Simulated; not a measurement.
Two free-standing sheets computed with an electronic-structure code: GaN (honeycomb monolayer, relaxed with r2SCAN, a = 3.181 Å); SiS₂ (1T monolayer, relaxed with r2SCAN, a = 3.288 Å). Levels count from the vacuum; they are Kohn-Sham or hybrid levels of free sheets, without interface dipoles, strain from stacking or quasiparticle shifts. All cells are spin-unpolarised, without nuclear motion, and some may be hypothetical.

```tsv
level	GaN valence top (eV)	GaN conduction bottom (eV)	SiS2 valence top (eV)	SiS2 conduction bottom (eV)
PBE	-5.28	-2.96	-6.49	-5.06
r2SCAN	-5.52	-2.77	-6.78	-4.99
HSE06	-5.99	-2.43	-7.09	-4.80
PBE0	-6.38	-2.09	-7.45	-4.45
```

**Work out the band offsets of the pair with HSE06.** Valence offset: -5.99 − (-7.09) = 1.10 eV, with GaN on top. Conduction offset: |-2.43 − (-4.80)| = 2.37 eV, with SiS₂ lower.

**Which type of alignment is that, and where do carriers collect?** Type II: holes collect in GaN and electrons in SiS₂, across an interlayer gap of -4.80 − (-5.99) = 1.19 eV. All levels in the table give this type.

**What is the lattice mismatch?** (3.288 − 3.181)/3.181 = +3.4 %, so a stack forms a moiré pattern or strains both layers.

**Do the edges of GaN straddle the water redox levels at pH 0, −4.44 and −5.67 eV?** The conduction bottom, -2.43 eV, lies 2.01 eV above H⁺/H₂, and the valence top, -5.99 eV, 0.32 eV below O₂/H₂O: yes, before overpotentials and solvation.

Where an edge lies off the special points, it is a point of the mesh or the k point where a search put PBE's edge or least direct gap, reused for the other functionals, whose own edges may lie a little apart; PBE's own value is read along its path and can be a few hundredths of an eV high.

The meshes of the hybrids are coarse, so their gaps aren't converged to the digits shown.

Timing: 12 timed runs behind this (inputs of 2 to 3 atoms) took 3 to 16 s of wall time each (median 6.6 s), on 2 threads of AMD EPYC 7R13 (Zen 3), plus one NVIDIA H100 GPU for 8 of the runs. For example: PBE band structure (2 runs), 3 to 4.2 s each on 2 threads; PBE relaxation (2 runs), 4.9 to 6.6 s each on one NVIDIA H100 GPU, with 2 threads; r2SCAN single point (2 runs), 6.6 to 7 s each on 2 threads; HSE06 single point (2 runs), 12 to 16 s each on one NVIDIA H100 GPU, with 2 threads. Each time covers all that its run computed. The hosts were shared, and the program was a development build.
